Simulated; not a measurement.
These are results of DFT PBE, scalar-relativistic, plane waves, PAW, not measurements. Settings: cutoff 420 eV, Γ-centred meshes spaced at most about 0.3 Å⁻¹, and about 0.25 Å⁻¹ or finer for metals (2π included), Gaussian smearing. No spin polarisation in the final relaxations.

Temperature and zero-point effects are left out.

Two forms of In2SbAs were relaxed alike.

A.

```cif
data_structure
_symmetry_space_group_name_H-M 'Pmm2'
_symmetry_Int_Tables_number 25
_cell_length_a 5.7168
_cell_length_b 5.8955
_cell_length_c 3.0922
_cell_angle_alpha 90.000
_cell_angle_beta 90.000
_cell_angle_gamma 90.000
_cell_volume 104.22
loop_
_atom_site_label
_atom_site_type_symbol
_atom_site_symmetry_multiplicity
_atom_site_Wyckoff_symbol
_atom_site_fract_x
_atom_site_fract_y
_atom_site_fract_z
_atom_site_occupancy
In1 In 1 a 0.00000 0.00000 0.33626 1
In2 In 1 c 0.50000 0.00000 0.85965 1
Sb1 Sb 1 b 0.00000 0.50000 0.58491 1
As1 As 1 d 0.50000 0.50000 0.71917 1
```

B.

```cif
data_structure
_symmetry_space_group_name_H-M 'Pmm2'
_symmetry_Int_Tables_number 25
_cell_length_a 5.5080
_cell_length_b 5.7795
_cell_length_c 3.2587
_cell_angle_alpha 90.000
_cell_angle_beta 90.000
_cell_angle_gamma 90.000
_cell_volume 103.74
loop_
_atom_site_label
_atom_site_type_symbol
_atom_site_symmetry_multiplicity
_atom_site_Wyckoff_symbol
_atom_site_fract_x
_atom_site_fract_y
_atom_site_fract_z
_atom_site_occupancy
In1 In 1 a 0.00000 0.00000 0.08419 1
In2 In 1 d 0.50000 0.50000 0.76591 1
Sb1 Sb 1 b 0.00000 0.50000 0.33521 1
As1 As 1 c 0.50000 0.00000 0.81469 1
```

Task: Which placement of the atoms is lower in energy, and by how much?

Result: B is lower, by 24 meV/atom. The two share one framework of sites and differ in which element sits where. A has space group Pmm2 (No. 25), 26.1 Å³/atom and no gap on its mesh; B has space group Pmm2 (No. 25), 25.9 Å³/atom and no gap. Counting In or Sb atoms around As (for each partner element, those within 1.25 times its shortest distance or 1.15 times the sum of covalent radii, where it is the nearest in units of that sum or under 1.3), A and B both have As 4. Even the lower one lies +0.04 eV/atom against the reference forms of the elements (uncorrected), so neither is stable at this level. In A, around In on its first site lie 2 Sb at 3.05 Å and 6 In at 3.09–3.28 Å; around Sb lie 2 As at 2.89 Å, 2 In at 3.05 Å and 2 Sb at 3.09 Å; As has 2 Sb at 2.89 Å, 2 In at 2.98 Å and 2 As at 3.09 Å; 1 more site not described. In B, In on its first site has 2 As at 2.89 Å, 2 Sb at 3.00 Å, 2 In at 3.26 Å and 2 As at 3.64 Å; Sb has 4 In at 3.00–3.09 Å, 2 Sb at 3.26 Å and 2 In at 3.32 Å; As is surrounded by 4 In at 2.89 Å, 2 As at 3.26 Å and 2 In at 3.64 Å; 1 more site not described. Both come from invented guesses.

These runs have no spin–orbit coupling, which can matter for Sb. Cells relaxed within their symmetry can be saddle points.

Of two of the runs behind this (PBE cell relaxation; inputs of 4 atoms), the shorter took 27 min of wall time and the longer 52 min, on one thread of Intel Xeon at 2.5 GHz (Skylake/Cascade Lake). Launch command: `dft run input.yaml --threads 1 --pin off --max-ram 2560MiB --backend cpu --events-out ev --progress --plain --runs-dir out`. The hosts were shared, and the program was a development build.
